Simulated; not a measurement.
YP (zincblende), relaxed with r2SCAN. Space group F-43m (No. 216), cubic; conventional cell a = 6.290 Å, 31.10 Å³ an atom. Y has 4 P at 2.72 Å; P has 4 Y at 2.72 Å.

The axes x, y and z are those of this cell:
```
Y P
1.0
     0.00000    3.14490    3.14490
     3.14490    0.00000    3.14490
     3.14490    3.14490    0.00000
Y P
1 1
Direct
  0.00000 0.00000 0.00000
  0.25000 0.25000 0.25000
```

Unstrained: The PBE gap is direct at X: 1.642 eV. r2SCAN gives a direct gap of 1.939 eV at X. HSE06 gives a direct gap of 2.373 eV at X. Meshes: PBE 8×8×8, r2SCAN 8×8×8, HSE06 6×6×6. Strains are changes of length per length. After each strain the atoms were relaxed again with r2SCAN within the symmetry that the strain leaves, so tilts or polar shifts that break it weren't tested; points keep the names that they have in the unstrained zone. (Calculated; spin-unpolarised; the phase may be known or hypothetical.)

Task: Estimate what epitaxial -4.94 % in the plane normal to [111], free normal strain +5.27 % does to the gap.

Result: PBE: the gap goes from 1.642 to 1.435 eV (-0.207 eV); it turns from direct (X) to indirect (X → (-0.094, 0.484, 0.484)); least and direct gap lie within 0.04 eV, so its kind isn't settled. r2SCAN: the gap goes from 1.939 to 1.727 eV (-0.212 eV); least and direct gap lie within 0.04 eV, so its kind isn't settled. HSE06: the gap goes from 2.373 to 2.139 eV (-0.234 eV). The r2SCAN energy rises by 35.4 meV an atom.

Task: Apply uniaxial +3.14 % along x, other directions held. How far does the gap move, against the unstrained cell?

Result: PBE: the gap goes from 1.642 to 1.550 eV (-0.092 eV). r2SCAN: the gap goes from 1.939 to 1.842 eV (-0.097 eV). HSE06: the gap goes from 2.373 to 2.272 eV (-0.101 eV). The r2SCAN energy rises by 6.4 meV an atom.

Task: Estimate what uniaxial -2.45 % along z, other directions held does to the gap.

Result: PBE: the gap goes from 1.642 to 1.547 eV (-0.095 eV). r2SCAN: the gap goes from 1.939 to 1.843 eV (-0.096 eV). HSE06: the gap goes from 2.373 to 2.270 eV (-0.103 eV). The r2SCAN energy rises by 3.7 meV an atom.

Where an edge lies off the special points, it is a point of the mesh or the k point where a search put PBE's edge or least direct gap, reused for the other functionals, whose own edges may lie a little apart.

Coordinates of k points refer to the reciprocal vectors of the primitive cell of the runs.

The meshes of the hybrids are coarse, so their gaps aren't converged to the digits shown.

Wall times with 2 atoms in the input: PBE single point (4 runs), 0.94 to 2 s each; r2SCAN single point (4 runs), 2.1 to 4.5 s each; HSE06 single point (4 runs), 35 to 78 s each. They ran on 4 threads of Intel Xeon 6975P-C (Granite Rapids) or Intel Xeon at 2.5 GHz (Skylake/Cascade Lake). Launch command of the longest: `dft run input.yaml --threads 4 --pin off --max-ram 4608MiB --backend cpu --events-out ev --progress --plain --runs-dir out`. This isn't a like-for-like benchmark. The hosts were shared, and the program was a development build.
